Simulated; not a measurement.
Computed with DFT PBE, scalar-relativistic, plane waves, PAW. Each cell gets a short relaxation within its symmetry: 420 eV, a coarse mesh through Γ, smearing of 0.15 eV, at most 16 steps to 0.08 eV/Å and 0.8 GPa. Magnetic atoms start with parallel moments. Energies are free energies per atom, good to about 0.1 eV/atom between metallic cells, end volumes are rough, and groups of ends are read at 0.1 Å.

The elements of NiF4 can share one set of fixed sites in Pm-3m (No. 221) in more than one way. Two unrelaxed cells with guessed sizes:

First order: Ni on 1b; F on 3d and 1a.

```
CELL_PARAMETERS angstrom
3.83296 0.00000 0.00000
0.00000 3.83296 0.00000
0.00000 0.00000 3.83296
ATOMIC_POSITIONS crystal
Ni 0.50000 0.50000 0.50000
F 0.50000 0.00000 0.00000
F 0.00000 0.50000 0.00000
F 0.00000 0.00000 0.50000
F 0.00000 0.00000 0.00000
```

Second order: Ni on 1a; F on 3d and 1b.

```
CELL_PARAMETERS angstrom
4.03385 0.00000 0.00000
0.00000 4.03385 0.00000
0.00000 0.00000 4.03385
ATOMIC_POSITIONS crystal
Ni 0.00000 0.00000 0.00000
F 0.50000 0.00000 0.00000
F 0.00000 0.50000 0.00000
F 0.00000 0.00000 0.50000
F 0.50000 0.50000 0.50000
```

Task: Which choice of sites is favoured after relaxing, and by what margin per atom?

Result: The second ends lower, by about 1.16 eV/atom. Both keep their space group. The first ends at 11.8 Å³/atom with a = 3.897 Å. Ni has 12 F at 2.76 Å (long contacts); F on a site of symmetry 4/mmm is surrounded by 2 F at 1.95 Å, 4 Ni at 2.76 Å and 8 F at 2.76 Å (long contacts); around F on a site of symmetry m-3m lie 6 F at 1.95 Å (long contacts). The second ends at 10.7 Å³/atom with a = 3.771 Å. Around Ni lie 6 F at 1.89 Å; F on a site of symmetry 4/mmm is surrounded by 2 Ni at 1.89 Å and 12 F at 2.67 Å; around F on a site of symmetry m-3m lie 12 F at 2.67 Å (long contacts). The lowest end of the whole screen lies 0.29 eV/atom under the better of the two.

No Hubbard U is applied to the 3d shell of Ni. Other magnetic orders may lie lower. Both are trial structures, held by their symmetry.

Time and hardware: of two of the runs behind this (PBE cell relaxation; inputs of 5 atoms), the shorter needed 7.4 s of wall time and the longer 15 s, on one thread of Arm Neoverse V1. Launch command: `dft run input.yaml --threads 1 --pin off --max-ram 2560MiB --backend cpu --events-out ev --progress --plain --runs-dir out`. The hosts were shared with other jobs. The program was a development build.
